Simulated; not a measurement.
Method: DFT PBE, scalar-relativistic, plane waves, PAW. All cells share a 420 eV cutoff and Γ-centred k meshes spaced at most about 0.3 Å⁻¹ (about 0.25 or finer for metals, 2π included). No spin polarisation.

These are static total energies at zero pressure.

Compare these two cells of ReAu₂O₄, each relaxed at this level.

A.

```
Re Au O
1.0
    -1.90247    1.90247    7.37734
     1.90247   -1.90247    7.37734
     1.90247    1.90247   -7.37734
Re Au O
1 2 4
Direct
  0.50000 0.50000 0.00000
  0.75000 0.25000 0.50000
  0.25000 0.75000 0.50000
  0.37447 0.37447 0.00000
  0.62553 0.62553 0.00000
  0.00000 0.50000 0.50000
  0.50000 0.00000 0.50000
```

B.

```
Re Au O
1.0
     5.43700    0.00000    0.00000
     0.00000    5.43700    0.00000
     0.00000    0.00000    5.37669
Re Au O
1 2 4
Direct
  0.50000 0.50000 0.00000
  0.50000 0.50000 0.50000
  0.00000 0.00000 0.00000
  0.73617 0.73617 0.00000
  0.26383 0.26383 0.00000
  0.26383 0.73617 0.00000
  0.73617 0.26383 0.00000
```

**Question.** Which form is favoured at zero pressure, and by what margin per atom?

**Answer.** A is lower, by 228 meV/atom. A has space group I4/mmm (No. 139), 15.3 Å³/atom and no gap on its mesh; B has space group P4/mmm (No. 123), 22.7 Å³/atom and no gap. Counting O atoms around Au and Re (those within 1.25 times the shortest such distance or 1.15 times the sum of covalent radii; the shortest distance is added where it is long for a bond; a slash parts the counts of unlike sites), A has Re 6, Au 4 from 2.6 Å and B has Re 4, Au 4/8 from 3.2 Å. The denser one is the lower, and pressure would at first widen the difference. In A, around Re lie 6 O at 1.85–1.90 Å; around Au lie 4 O at 2.64 Å and 4 Au at 2.69 Å; around O on a site of symmetry 4mm lie 1 Re at 1.85 Å, 4 Au at 2.64 Å and 4 O at 2.66 Å; 1 more site not described. In B, Re is surrounded by 4 O at 1.82 Å and 2 Au at 2.69 Å; around Au on its first site lie 2 Re at 2.69 Å and 8 O at 3.24 Å; O has 1 Re at 1.82 Å, 1 Au at 2.03 Å, 2 O at 2.57 Å, 2 O at 2.87 Å and 2 Au at 3.24 Å; 1 more site not described. Both come from invented guesses.

Spin–orbit coupling, which can matter for Au and Re, is left out. In I4/mmm, P4/mmm an odd number of electrons in the primitive cell allows no gap without spin; a larger cell or a magnetic state could open one. A magnetic state wasn't ruled out in cells without spin, among them I4/mmm, P4/mmm. Cells relaxed within their symmetry can be saddle points.
